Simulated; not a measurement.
## ZnS, a known structure type with other elements, at an estimated volume

```
Zn S
1.0
     3.84990    0.00000    0.00000
    -1.92495    3.33411    0.00000
     0.00000    0.00000    6.30230
Zn S
2 2
Direct
  0.33333 0.66667 0.00000
  0.66667 0.33333 0.50000
  0.33333 0.66667 0.38500
  0.66667 0.33333 0.88500
```

Level: r2SCAN, no spin polarisation; 500 eV; 8×8×4 Γ-centred mesh; gaussian occupations (width 0.0363 eV); the program, fixed geometry.

Q: Which element gives electrons and which takes them?

A: Bader charges in e: Zn +0.97, S -0.97. In the mean Zn gives up most and S takes most.

Q: What does the stress say?

A: The pressure is -2.2 GPa (compression positive), so with the atoms held at these fractions the cell would first shrink. The principal stresses -3.2, -1.7, -1.7 GPa differ, so its shape would change too.

Q: What is the formation energy?

A: -0.97 eV an atom against the elements' usual phases (free molecules for gases, crystals otherwise, with no correction for O₂ or N₂), so it is bound against them; other compounds may still compete. Relaxing would lower it.

Q: Is there a gap, and of what kind?

A: The gap is 2.66 eV, direct at the points sampled. A semilocal functional usually gives too small a gap.

Q: What do density and ELF say about some of the short contacts?

A: Zn–S at 2.34 Å: least valence density 0.47 e/Å³ and ELF 0.33 there. Both are smooth PAW fields, read partly inside the augmentation spheres.

Q: Which atom feels the largest force, and which way?

A: The largest is on Zn1 (and as large on other atoms): 0.28 eV/Å, components (0.00, 0.00, 0.28). It makes 108° with the line to a nearest neighbour, S4 at 2.34 Å.

Origin: a known structure type with other elements, at an estimated volume, so it need not be a known compound.

The run behind this (4 atoms in its input) took 2.7 min of wall time on one thread (processor not recorded). The program was a development build.
